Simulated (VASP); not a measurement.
Wanted: the native input for a VASP 6.6.1 run.

```yaml
Task: single point
Functional: PBE
Potentials_or_basis: VASP PAW PBE potentials, release 64 (Al, As)
Cutoff: 520 eV
k_mesh: 6 × 6 × 4
Occupations: fermi-dirac, width 0.02 eV
Spin: no spin polarisation
Dipole_correction: no
Further_INCAR_settings: ALGO = Fast; EDIFF = 1e-06; NBANDS = 16
```

The structure of AlAs lies in POSCAR:

```
AlAs
1.0
    3.7579708945      0.0000000000      0.0000000000
   -1.8789854473      3.2544982613      0.0000000000
    0.0000000000      0.0000000000      5.9068880427
Al As
2 2
Direct
    0.0000000000      0.0000000000      0.0000000000
    0.0000000000      0.0000000000      0.5000000000
    0.3333333333      0.6666666667      0.2500000000
    0.6666666667      0.3333333333      0.7500000000
```

The cell was built by a generator and needn't be a form met in nature.

The input as run:

INCAR

```
SYSTEM = AlAs
PREC = Accurate
ENCUT = 520
EDIFF = 1E-6
ISMEAR = -1
SIGMA = 0.02
LREAL = .FALSE.
LASPH = .TRUE.
NELM = 100
ALGO = Fast
ISIF = 2
LWAVE = .FALSE.
LCHARG = .FALSE.
GGA = PE
NBANDS = 16
```

KPOINTS

```
regular mesh
0
G
  6 6 4
  0 0 0
```

Potentials or basis: VASP PAW PBE potentials, release 64 (Al, As).

Launch:

```console
$ cat potpaw_PBE.64/Al/POTCAR potpaw_PBE.64/As/POTCAR > POTCAR
$ mpirun -np 1 vasp_std > vasp.out
```

It gave:

```yaml
Pressure: 2.7 GPa
Band_gap_on_the_k_mesh: none (metal or under the smearing width)
```

It took 19 s on 1 thread of Intel(R) Xeon(R) Platinum 8488C (Sapphire Rapids), on a shared host, peak memory 0.18 GiB.
